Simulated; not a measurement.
input.yaml

```yaml
crystal:
  lattice:
    - [2.4312886336, 0.0, 0.0]
    - [-1.2156443168, 2.1055577206, 0.0]
    - [0.0, 0.0, 3.9969229677]
  atoms:
    - { symbol: Ni, position: [0.3333333333, 0.6666666667, 0.25] }
    - { symbol: Ni, position: [0.6666666667, 0.3333333333, 0.75] }
hamiltonian:
  xc: revpbe
  pseudopotentials:
    kind: paw
    paw:
      Ni: "pseudopotentials/Ni.paw"
basis:
  ecutwfc: 420
  fft_grid_basis: typed
kpoints:
  mp_grid: { grid: [16, 16, 9], shift: [0, 0, 0] }
magnetization:
  spin_polarized: false
scf:
  occupations: { method: fermi_dirac, width: 0.1 }
  lower_state_search: "off"
output:
  stress: true
  write_density: true
  write_potential: true
  elf: true
  volumetric_format: npy
```

and its output:

```
Engine: dft, aarch64-unknown-linux-gnu
Pseudopotentials: kind: paw
Pseudopotential: Ni, paw, valence charge 18, recommended cutoff 420 eV (normal) 
Functional definition: revPBE
  parameter kappa = 1.245
  parameter beta = 0.06672455060314922
  exchange = pbe_x(kappa = kappa, mu = beta*pi^2/3)
  correlation = pbe_c(beta = beta)
Crystal: 2 atoms, lattice volume = 20.461 Å³
Basis set: ecut = 420 eV, 391 PW (Γ)
Bands: 22, of which v1, the nominal top of the filled ones, is band 18 counted from 1 (17 counted from 0)
Symmetry: 24 space group operations
Space group: P63/mmc (ITA 194), of the structure as read, at distance tolerance 2.7e-5 Å
k-points: 150 of 2304
Non-local potential: Ni, projectors of the file, l = 0: 3, l = 1: 2, l = 2: 3, l = 3: 1
PAW form: soft (Blöchl's): semilocal exchange-correlation on the pseudo side does not see the compensation charge
PAW frozen core: Ni, regenerated for the run's functional, and the local potential with it (the file was generated under x = pbe(κ = 0.804, μ = 0.2195149727645171), c = pbe(β = 0.06672455060314922))
PAW one-centre angular grid: Ni, 590 points (default); XC on 64 Gauss nodes
Initial density: superposition of atomic densities (neutral atoms: chi_scale 0, normalization atom), corrected by the library's trained network
Initial wavefunctions: pseudopotential atomic-orbital guess
Functional: x = revpbe(κ = 1.245, μ = 0.2195149727645171), c = pbe(β = 0.06672455060314922)
SCF iter   1: F=—  HF=-11686.426947 eV  |F-HF|=—  |Δ(HF+E_count)|=         —  Δρ=7.66e-3  dr2=4.34e-3  ethr=1.77e-3  ⟨swp⟩=4.6  Hψ=12113  notcnv=0
SCF iter   2: F=—  HF=-11686.426718 eV  |F-HF|=—  |Δ(HF+E_count)|=   2.29e-4  Δρ=2.30e-3  dr2=3.66e-4  ethr=1.21e-5  ⟨swp⟩=2.3  Hψ=7150  notcnv=0
SCF iter   3: F=—  HF=-11686.426881 eV  |F-HF|=—  |Δ(HF+E_count)|=   1.64e-4  Δρ=5.93e-4  dr2=1.73e-5  ethr=1.02e-6  ⟨swp⟩=2.5  Hψ=4867  notcnv=0
SCF iter   4: F=—  HF=-11686.426913 eV  |F-HF|=—  |Δ(HF+E_count)|=   3.15e-5  Δρ=1.51e-4  dr2=9.27e-7  ethr=4.82e-8  ⟨swp⟩=2.0  Hψ=4706  notcnv=0
iter 5 did not close the SCF: its close was put off for the readings that it lacked (scf_convergence_deferred on its scf_iter line)
SCF iter   5: F=-11686.426913 eV  HF=-11686.426913 eV  |F-HF|=8.73e-9  |Δ(HF+E_count)|=   1.49e-7  Δρ=3.00e-5  dr2=7.84e-8  ethr=2.58e-9  ⟨swp⟩=2.5  Hψ=5770  notcnv=0
SCF iter   6: F=-11686.426913 eV  HF=-11686.426913 eV  |F-HF|=3.24e-10  |Δ(HF+E_count)|=   3.67e-8  Δρ=2.91e-6  dr2=4.69e-10  ethr=2.18e-10  ⟨swp⟩=6.8  Hψ=22132  notcnv=0
SCF 1 converged in 6 iterations: F = -11686.426913 eV  dr2 = 4.69e-10
SCF converged after 6 iterations
Free energy (F): -11686.426913 eV
Harris-Foulkes:  -11686.426913 eV  (|F-HF|=3.24e-10)
Internal energy: -11686.243908 eV  (E = F + TS)
E sigma→0 (E₀):  -11686.335410 eV
Entropy (-TS):   -0.183005 eV (-91.502 meV/atom)
Fermi energy:    19.589029 eV
--- Per-component energies (eV) ---
  E_band       = -517.086485
  E_kinetic    = 566.929446
  E_local      = -6673.663568  (includes V_loc(G=0)·N_el)
  E_nonlocal   = 1270.708483
  E_hartree    = 2794.001453
  E_xc         = -170.809999
  E_vxc        = -220.192606  (∫ρ·V_xc dr)
  E_paw        = -3266.306528  (= ΣΔE_a)
  E_vpaw       = -1048.870879  (= ΣTr[D̂ρ^β])
  E_aug_tail   = 0.001127  (compensation charges beyond the density's cutoff)
  E_ewald      = -6207.041359
  E_core_change = -0.062964  (= ΣΔE_core)
  E_smearing   = -0.183005  (= −TS)
  E_closure    = 0.000000  (closes the sum)
  Σ components = -11686.426913   (vs F -11686.426913, Δ=0.00e0)
--- Stress (GPa, compression-positive) ---
       18.939542      -0.000000       0.000000
       -0.000000      18.939542       0.000000
        0.000000       0.000000      18.967353
  P = ⅓ Tr σ = 18.9488 GPa (189.488 kbar)
--- Band table (eV; the first three rows and the last of 150) ---
  k-point 0: bands = ["-83.6923", "-83.6488", "-44.1287", "-43.9214", "-43.9214", "-43.8832", "-43.8832", "-43.8555", "10.1546", "14.7089", "17.4927", "17.5846", "17.5846", "17.8899", "17.8899", "18.3541", "18.3541", "19.1159", "19.4079", "19.4079", "25.9322", "42.5959"]
  k-point 1: bands = ["-83.6909", "-83.6501", "-44.1205", "-43.9202", "-43.9202", "-43.8844", "-43.8844", "-43.8638", "10.2802", "14.6384", "17.4598", "17.5582", "17.5582", "17.8590", "17.8590", "18.4228", "18.4228", "18.6967", "19.3997", "19.3997", "26.6505", "42.5406"]
  k-point 2: bands = ["-83.6872", "-83.6539", "-44.0971", "-43.9169", "-43.9169", "-43.8878", "-43.8877", "-43.8877", "10.6513", "14.3653", "17.3688", "17.5119", "17.5119", "17.7781", "17.7781", "17.8989", "18.5907", "18.5907", "19.3671", "19.3671", "28.4011", "41.4802"]
  k-point 149: bands = ["-83.6365", "-83.6359", "-44.0997", "-44.0992", "-44.0543", "-44.0419", "-43.9200", "-43.9170", "16.0373", "16.0804", "16.4144", "16.4629", "17.0200", "17.0817", "18.2141", "18.3885", "19.4346", "19.4862", "24.8488", "25.2844", "27.2067", "27.9545"]
```

Timing: the revPBE equation of state behind this (2 atoms in its input) took 2.6 s (wall time) on 2 threads (processor not recorded). The program was a development build.
